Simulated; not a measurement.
## LaIr2Si2 in the ThCr2Si2-type structure

The computed numbers are results of r²SCAN, scalar-relativistic (no spin polarisation) in a plane-wave PAW code at 500 eV, 10×10×10 k-mesh, Gaussian smearing of 0.05 eV. The datasets are the program's generated set soft_2.

```cif
data_structure
_symmetry_space_group_name_H-M 'P 1'
_symmetry_Int_Tables_number 1
_cell_length_a 5.9467
_cell_length_b 5.9467
_cell_length_c 5.9467
_cell_angle_alpha 139.383
_cell_angle_beta 139.383
_cell_angle_gamma 58.791
_cell_volume 88.28
loop_
_atom_site_label
_atom_site_type_symbol
_atom_site_fract_x
_atom_site_fract_y
_atom_site_fract_z
_atom_site_occupancy
La1 La 0.00000 0.00000 0.00000 1
Ir1 Ir 0.75000 0.25000 0.50000 1
Ir2 Ir 0.25000 0.75000 0.50000 1
Si1 Si 0.37041 0.37041 0.00000 1
Si2 Si 0.62959 0.62959 0.00000 1
```

The start was a prototype's sites filled with these elements; the Crystallography Open Database holds the compound in this structure.

Path: Γ–X–P–N–Γ–M–S | S0–Γ | X–R | G–M, with Γ = (0.000, 0.000, 0.000), X = (0.000, 0.000, 0.500), P = (0.250, 0.250, 0.250), N = (0.000, 0.500, 0.000), M = (0.500, 0.500, -0.500), S = (0.290, 0.710, -0.290), S0 = (-0.290, 0.290, 0.290), R = (-0.079, 0.079, 0.500), G = (0.500, 0.500, -0.079) in reciprocal vectors of the calculation's cell.

Is it a metal or an insulator, and if it has a gap, where are the band edges on this path?

A metal: bands cross the Fermi level.

Bands as a text map, energy in eV from the Fermi level (dashes), each leg drawn with the same width:
```
  3.71 |       *********    *******        ********** ****  *****************
  3.43 |*               **** *      ***      *******      **            ***  
  3.14 |***                ******************* *******  ****          *******
  2.86 |*********************************************************************
  2.57 |**  *******************    ******************     *******************
  2.29 |   * *              ***         ******  *******              ********
  2.00 |  *   *        **********      *     ****    * *       ******   ***  
  1.71 |**     ********    *    *******    ****         *******          ****
  1.43 | *                * **   ***      *    *      *  *             *     
  1.14 |                ****             *      *      *              * *    
  0.86 |  ***************     *                         *   ***************  
  0.57 |*** *                   ******************     * ***           *** **
  0.29 |   *                   *             **********                   *  
  0.00 |------------------*****--------*----*----*--*------------------*---*-
 -0.29 |                        *     *   **      ***                 *     *
 -0.57 |  ****           *       **  *   ****        ****             *    **
 -0.86 |**    ***       *          **   **  **           ********    *       
 -1.14 |         ****  *              ***    *        *          ****     *  
 -1.43 |****         *******   ** *********** *        * ***    ***        **
 -1.71 | *  *     ***       ***  **   *      ***        **    **         **  
 -2.00 |  *  **********          *** *        *         *   **********   *   
 -2.29 |*******        **       *   *          **      *****  ***     ***    
 -2.57 | * ****          ** *******             **    ** *       ****  **    
 -2.86 |*****  **********  *   **  ***           *** **   *****      **      
 -3.14 |*    *           *******  *****      ********** ****   ******* ****  
 -3.43 |**  * *          **  *  *** ** ******     **** * ***   *********   **
 -3.71 | *   ***************** * * *  *  *** **      ** *   ***********   * *
 -4.00 |     *************    * *      *    ** *    ** * *  **************** 
        Γ      X      P      N      Γ      M      SS       ΓX      RG       M
```

The calculation's cell holds 53 valence electrons, an odd number. Without magnetic order each band takes two, so one stays part-filled and the crystal must be a metal. (Only strong correlation, outside this picture, could make a Mott insulator of it.)

No spin–orbit coupling, a notable omission for heavy elements. Spin polarisation wasn't tried.

The r2SCAN single point behind this (5 atoms in its input) needed 52 s on 4 threads of Arm Neoverse V2, with a peak memory of 1.3 GiB. Command: `dft run input.yaml --threads 4 --pin off --max-ram 8192MiB --backend cpu --events-out ev --progress --plain --runs-dir out`. The host was shared, and the program was a development build.
